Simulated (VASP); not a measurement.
The system is GePd.

```xyz
2
Lattice="3.1717 0.0000 0.0000 0.0000 3.1717 0.0000 0.0000 0.0000 3.1717" Properties=species:S:1:pos:R:3 pbc="T T T"
Ge    0.0000    0.0000    0.0000
Pd    1.5858    1.5858    1.5858
```

The cell was built by a generator and needn't be a form met in nature.

Base run:

```yaml
Program: VASP 6.6.1
Functional: PBE
Potentials_or_basis: VASP PAW PBE potentials, release 64 (Ge_d, Pd)
Cutoff: 520 eV
k_mesh: 8 × 8 × 8
Occupations: fermi-dirac, width 0.05 eV
Spin: no spin polarisation
Hubbard_terms: Pd d U = 2 eV
```

Its results: band gap on the k mesh none (metal or under the smearing width); pressure -1.6 GPa.

Task: The run is repeated on the same cell with these changes: hubbard terms from Pd d U = 2 eV to none. What comes out?

Result: Band gap on the k mesh none (metal or under the smearing width); pressure 0.4 GPa.

Caveats: U without spin polarisation on a metal has little footing (some runs); the U is typed as a test and isn't derived for this compound (some runs).

Wall-clock times with 2 atoms in the input: PBE+U single point, 6.7 s; PBE single point, 6.9 s. They ran on one MPI rank of Intel Xeon Platinum 8488C (Sapphire Rapids). Launch command: `mpirun -np 1 vasp_std > vasp.out`. Each time covers all that its run computed. The hosts were shared with other jobs.
